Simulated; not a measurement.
The cell is a 12-atom cell of SiGeO4 built on tetragonal HfO2 (relaxed group P2_1/m) (it has left that coordination); cell and atoms were relaxed with r2SCAN. It is monoclinic, P2_1/m (No. 11); a = 5.923 Å, b = 3.649 Å, c = 5.984 Å, β = 104.2° in the conventional setting, 10.45 Å³ an atom. Si has 5 O at 1.64–1.86 Å; O has 1 Si at 1.64 Å and 1 Ge at 1.75 Å; O has 1 Ge at 1.85 Å and 2 Si at 1.86 Å; Ge has 5 O at 1.75–1.89 Å; O has 1 Si at 1.64 Å and 1 Ge at 1.76 Å; O has 1 Si at 1.72 Å and 2 Ge at 1.89 Å.

```yaml
crystal:
  lattice:
    - [5.94634, 0.00000, 0.66819]
    - [0.00000, 3.64920, 0.00000]
    - [0.80075, 0.00000, 5.86828]
  atoms:
    - { symbol: Si, position: [0.19274, 0.25000, 0.20218] }
    - { symbol: Si, position: [0.80726, 0.75000, 0.79782] }
    - { symbol: O, position: [0.33053, 0.25000, 0.92713] }
    - { symbol: O, position: [0.66947, 0.75000, 0.07287] }
    - { symbol: O, position: [0.13098, 0.75000, 0.21819] }
    - { symbol: O, position: [0.86902, 0.25000, 0.78181] }
    - { symbol: Ge, position: [0.18763, 0.25000, 0.70256] }
    - { symbol: Ge, position: [0.81237, 0.75000, 0.29744] }
    - { symbol: O, position: [0.33471, 0.25000, 0.40698] }
    - { symbol: O, position: [0.66529, 0.75000, 0.59302] }
    - { symbol: O, position: [0.10383, 0.75000, 0.72188] }
    - { symbol: O, position: [0.89617, 0.25000, 0.27812] }
```

The questions ask for values computed with an electronic-structure code on this geometry. The cell comes from a prototype generator: it can be a known phase or a hypothetical one. No magnetic order is allowed.

Given (4×8×4 mesh): The r2SCAN gap is direct at Γ: 4.31 eV.

**Question.** What does PBE give for the gap (4×8×4 mesh)?

**Answer.** The PBE gap is direct at Γ: 3.61 eV. The gap differs by -0.70 eV from r2SCAN's.

**Question.** What does PBE+SOC give for the gap (4×8×4 mesh)?

**Answer.** The PBE+SOC gap is direct at Γ: 3.61 eV. Spin-orbit coupling itself accounts for 0.000 eV. The gap differs by -0.70 eV from r2SCAN's.

**Question.** Order these levels by the gap that they give, smallest first.
A. r2SCAN
B. PBE0
C. HSE06
D. PBE

**Answer.** D (3.61 eV), A (4.31 eV), C (5.51 eV), B (6.25 eV).

**Question.** What do these levels agree on?

**Answer.** r2SCAN covers 37 % of the step from PBE to HSE06. Spin-orbit coupling moves PBE's least or direct gap by up to 0.000 eV, so it can be left out where a tenth of an eV counts. Among these functionals the gap stays direct.

Only the levels marked +SOC include spin-orbit coupling.

The meshes of the hybrids are coarse, so their gaps aren't converged to the digits shown.

Timing: 7 timed runs behind this (inputs of 12 atoms) took 5.3 s to 2.1 min of wall time each (median 25 s), on one NVIDIA H100 GPU, with 2 threads of AMD EPYC 7R13 (Zen 3). For example: r2SCAN single point, 5.3 s; PBE band structure, 7.8 s; r2SCAN relaxation, 25 s; PBE0 single point, 50 s; HSE06 single point, 62 s; PBE relaxation, 2.1 min. This isn't a like-for-like benchmark. The hosts were shared, so the times are rough. The program was a development build.
